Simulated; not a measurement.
**Pressure against volume in Al2InSb3**

The cell was found from a structure generator's guess, not taken from experiment.

Theory: DFT PBE, scalar-relativistic, plane waves, PAW. The final run on the 6-atom cell used 420 eV, a Γ-centred 12×12×12 mesh, 0.02 eV smearing and no spin polarisation.

```
Al In Sb
1.0
    -2.24537    2.24537    9.55460
     2.24537   -2.24537    9.55460
     2.24537    2.24537   -9.55460
Al In Sb
2 1 3
Direct
  0.66992 0.66992 0.00000
  0.33008 0.33008 0.00000
  0.00000 0.00000 0.00000
  0.59091 0.09090 0.50000
  0.25000 0.75000 0.50000
  0.90909 0.40909 0.50000
```

The cell was set to several volumes, with shape and atoms relaxed at each where symmetry leaves them free. Pressure is positive in compression, and energies count from the lowest row.

```csv
row,V (Å³/atom),P (GPa),ΔE (meV/atom),gap on mesh (eV)
1,28.261,7.66,81.8,1.01
2,29.224,5.24,43.2,1.06
3,30.187,?,?,?
4,31.151,1.46,4.2,0.77
5,32.114,-0.01,0.0,0.56
6,33.078,-1.24,3.9,0.37
7,34.041,-2.28,14.5,0.18
8,35.326,-3.41,37.5,0.00
```

Question: Find B = −V·ΔP/ΔV from rows 4 and 6 and from rows 1 and 2, and from the two its slope B′ and its value B0 at zero pressure.

Answer: Rows 4 and 6 give −(31.151 + 33.078)/2 × (-1.24 − (1.46))/(33.078 − 31.151) = 45.0 GPa at a mean pressure of 0.11 GPa. Rows 1 and 2 give −(28.261 + 29.224)/2 × (5.24 − (7.66))/(29.224 − 28.261) = 72.2 GPa at a mean pressure of 6.45 GPa. So B′ = (72.2 − 45.0)/(6.45 − (0.11)) = 4.29 and B0 = 45.0 − 4.29 × (0.11) = 44.5 GPa. A third-order Birch–Murnaghan fit to all the energies gives B0 = 44.7 GPa and B′ = 4.6.

Question: Estimate the pressure and energy of row 3.

Answer: From row 5, V0 = 32.114 × (1 + (-0.01)/44.5) = 32.107 Å³/atom. Murnaghan's form P = (B0/B′)·[(V0/V)^B′ − 1] gives (44.5/4.29) × [(32.107/30.187)^4.29 − 1] = 3.14 GPa; the computed pressure is 3.19 GPa, so the estimate is off by -0.05 GPa. The work of compression from row 4, with the mean of the two pressures, gives ΔE = 4.2 + (3.14 + 1.46)/2 × (31.151 − 30.187)/160.2 × 1000 = 18.0 meV/atom (1 eV/Å³ = 160.2 GPa); the computed value is 18.0 meV/atom. Its gap on the mesh is 0.97 eV.

Spin–orbit coupling, which can matter for Sb, is left out. Kohn–Sham gaps at this level usually fall short of measured ones. The missing spin–orbit coupling can work the other way here. All volumes keep the k mesh of the relaxed cell. A structure relaxed within its symmetry needn't be a true minimum.

The compression curve is that of an ordinary tetrahedral III–V semiconductor: it stiffens steadily as the bonds shorten and short-range repulsion grows, and the finite-difference and fitted bulk moduli agree closely. The modulus is somewhat lower than the measured values for AlSb and InSb would suggest, probably because PBE makes these bonds too long and too soft.

The gap is more telling. It widens from zero in row 8 to 1.06 eV in row 2, then falls slightly in row 1. In this family the conduction minimum at Γ is an antibonding state with strong cation and anion s character, which rises quickly against the Sb p valence top as the bonds shorten. States derived from the zinc-blende X valleys respond weakly and usually in the opposite sense, so the turnover suggests that they take over as the conduction minimum. Band characters would be needed to confirm this. The smooth curve doesn't show that the tetrahedral phase survives to the highest pressure, since denser, six-coordinate or related metallic structures compete in both parent antimonides.

Wall times with 6 atoms in the input, where recorded: PBE cell relaxation, 42 s; PBE fixed-volume relaxation (7 runs), 37 to 76 s each. They ran on 4 threads of Intel Xeon 6975P-C (Granite Rapids). Launch command: `dft run input.yaml --threads 4 --pin off --max-ram 8192MiB --backend cpu --events-out ev --progress --plain --runs-dir out`. This isn't a like-for-like benchmark. The hosts were shared with other jobs. The program was a development build.
